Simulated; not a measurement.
5 guesses for LaLu2N3 and where they end

Level of theory: DFT PBE, scalar-relativistic, plane waves, PAW. All cells share a 420 eV cutoff and Γ-centred k meshes spaced about 0.3 Å⁻¹ or finer (0.25 for metals, 2π included). No spin polarisation in the final relaxations.

Each guess was relaxed in cell and atoms at zero pressure, within the symmetry of its start. These are static total energies at zero pressure. Coordination counts N atoms around La and Lu (those within 1.25 times the shortest such distance or 1.15 times the sum of covalent radii; a plus sign parts nearer from farther groups).

```csv
guess,made from,start group,V start (Å³/atom),end group,V end (Å³/atom),coordination at the end,gap on mesh (eV),E over the lowest end (meV/atom)
1,a cell proposed by chemical analogy,C2/c,17.3,C2/c,15.3,"La 6, Lu 6",0.13,24
2,a cell proposed by chemical analogy,Immm,17.3,Immm,15.3,"La 6, Lu 6",0,25
3,a cell proposed by chemical analogy,C2/m,17.3,C2/m,15.2,"La 6, Lu 6",0.11,13
4,a cell proposed by chemical analogy,I4/mmm,17.3,?,?,?,?,?
5,a cell proposed by chemical analogy,P-3m1,17.3,P-3m1,15.1,"La 6, Lu 6",0,0
```

Guess 4 as it starts:

```
La Lu N
1.0
    -1.83000    1.83000    7.75500
     1.83000   -1.83000    7.75500
     1.83000    1.83000   -7.75500
La Lu N
1 2 3
Direct
  0.00000 0.00000 0.00000
  0.66000 0.66000 0.00000
  0.34000 0.34000 0.00000
  0.50000 0.50000 0.00000
  0.83000 0.83000 0.00000
  0.17000 0.17000 0.00000
```

Question: Predict the end of this guess and its energy over the lowest end.

Answer: It ends in La and Lu ordered on rock salt sites, space group I4/mmm (No. 139), with a = 3.519 Å, c = 14.939 Å, 15.4 Å³/atom and no gap. It lies 50 meV/atom over the lowest end, above guess 2 and so the highest of the set. Counting N atoms around La and Lu, this end has La 6, Lu 1+5 and the lowest (guess 5) has La 6, Lu 6.

```cif
data_structure
_symmetry_space_group_name_H-M 'I4/mmm'
_symmetry_Int_Tables_number 139
_cell_length_a 3.5185
_cell_length_b 3.5185
_cell_length_c 14.9391
_cell_angle_alpha 90.000
_cell_angle_beta 90.000
_cell_angle_gamma 90.000
_cell_volume 184.95
loop_
_atom_site_label
_atom_site_type_symbol
_atom_site_symmetry_multiplicity
_atom_site_Wyckoff_symbol
_atom_site_fract_x
_atom_site_fract_y
_atom_site_fract_z
_atom_site_occupancy
La1 La 2 a 0.00000 0.00000 0.00000 1
Lu1 Lu 4 e 0.50000 0.50000 0.17265 1
N1 N 2 b 0.50000 0.50000 0.00000 1
N2 N 4 e 0.50000 0.50000 0.32536 1
```

The zero of energy is the elements' standard structures at the same level (N₂ as a molecule); no fitted shifts are applied.

Question: Is the lowest end bound against the elements?

Answer: Yes: its formation energy is −1.53 eV/atom. It lies below the elements, which doesn't yet make it stable against other compounds or structures.

The k mesh leaves some 4 meV/atom of noise in the energy of each metallic cell. Kohn–Sham gaps at this level usually fall short of measured ones. The zero gap of P-3m1, Immm may come from the functional, which often closes small gaps, or the cell may be a true semimetal. With atoms moved at random, P-3m1 came back. Without a clear test, and held by symmetry: C2/m, C2/c, Immm and I4/mmm. A lower structure may well exist outside this small set. Some candidate types were left out of the draw beforehand, so a known form may be missing.

Cost: 10 of the runs behind this (PBE cell relaxation; inputs of 6 to 12 atoms) needed 25 s to 19 min of wall time each (median 2.3 min), on one thread of Intel Xeon at 2.7 GHz. Launch command: `dft run input.yaml --threads 1 --pin off --max-ram 2560MiB --backend cpu --events-out ev --progress --plain --runs-dir out`. The hosts were shared with other jobs. The program was a development build.
